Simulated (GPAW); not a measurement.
Ta2S:

```xyz
3
Lattice="2.8048 0.0000 0.0000 0.0000 2.8048 0.0000 0.0000 0.0000 7.5337" Properties=species:S:1:pos:R:3 pbc="T T T"
Ta    1.4024    1.4024    1.4007
Ta    1.4024    1.4024    6.1330
S     1.4024    1.4024    3.7669
```

The cell was built by a generator and needn't be a form met in nature.

- Program: GPAW 26.7.0
- Task: relaxation of cell and atoms
- Functional: LDA
- Potentials or basis: the program's PAW data sets (release 1.2.1) made for this functional
- Cutoff: 600 eV
- Basis: pw
- k mesh: 7 × 7 × 3
- Occupations: fermi-dirac, width 0.05 eV
- Spin: no spin polarisation

At the start: pressure -8.7 GPa; volume 19.76 Å³/atom.

Task: How do energy, volume and symmetry change on relaxing?

Result: Over 7 steps the energy falls by 40.3 meV/atom and the volume is 18.37 Å³/atom (-7.0 %); space group P4/mmm (No. 123, to 0.05 Å).

The path:
```csv
step,energy change (eV),largest force (eV/Å),pressure (GPa),volume (Å³)
1,0.0000,0.1400,-8.75,59.27
2,-0.0447,0.0786,-6.94,58.36
3,-0.1125,0.1569,0.39,55.24
4,-0.1162,0.0956,-0.01,55.32
5,-0.1208,0.0410,-0.09,55.17
6,-0.1209,0.0309,0.00,55.14
7,-0.1210,0.0103,0.08,55.11
```

Final structure:
```cif
data_structure
_symmetry_space_group_name_H-M 'P 1'
_symmetry_Int_Tables_number 1
_cell_length_a 2.7271
_cell_length_b 2.7271
_cell_length_c 7.4098
_cell_angle_alpha 90.000
_cell_angle_beta 90.000
_cell_angle_gamma 90.000
_cell_volume 55.11
loop_
_atom_site_label
_atom_site_type_symbol
_atom_site_fract_x
_atom_site_fract_y
_atom_site_fract_z
_atom_site_occupancy
Ta1 Ta 0.50000 0.50000 0.18621 1
Ta2 Ta 0.50000 0.50000 0.81379 1
S1 S 0.50000 0.50000 0.50000 1
```

Caveat: the real-space grid changes only in steps as the cell moves.

Timing: the LDA cell relaxation behind this (3 atoms in its input) took 2 min of wall time on one thread of Arm Neoverse V1. The host was shared, so the time is rough.
